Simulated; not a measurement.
A crystal relaxed with r2SCAN in a plane-wave code has space group P6_3mc (No. 186) and a = 3.842 Å, c = 6.337 Å.

| atom | site | x | y | z |
| --- | --- | --- | --- | --- |
| Ga | 2b | 0.3333 | 0.6667 | 0.0006 |
| Xx | 2b | 0.3333 | 0.6667 | 0.3744 |

With r2SCAN the gap is 1.74 eV and direct, at Γ. With HSE06 the gap is 2.18 eV and direct, at Γ. With PBE the gap is 1.37 eV and direct, at Γ. Meshes: r2SCAN 12×12×4, HSE06 6×6×4, PBE 12×12×4. r2SCAN's ε∞ is 9.1 along x and y, 9.4 along z.

Question: Which element is Xx?
A. P
B. As
C. Sb
D. N

Answer: A. Xx is P: wurtzite GaP. Ga has 4 P at 2.36–2.37 Å; P has 4 Ga at 2.36–2.37 Å.

The cell comes from a prototype generator: it can be a known phase or a hypothetical one. Spin polarisation is off.

The meshes of the hybrids are coarse, so their gaps aren't converged to the digits shown.

Run times: 8 timed runs behind this (inputs of 4 atoms) needed 6.6 s to 2.3 min of wall time each (median 36 s), on 2 threads (processor not recorded). The program was a development build.
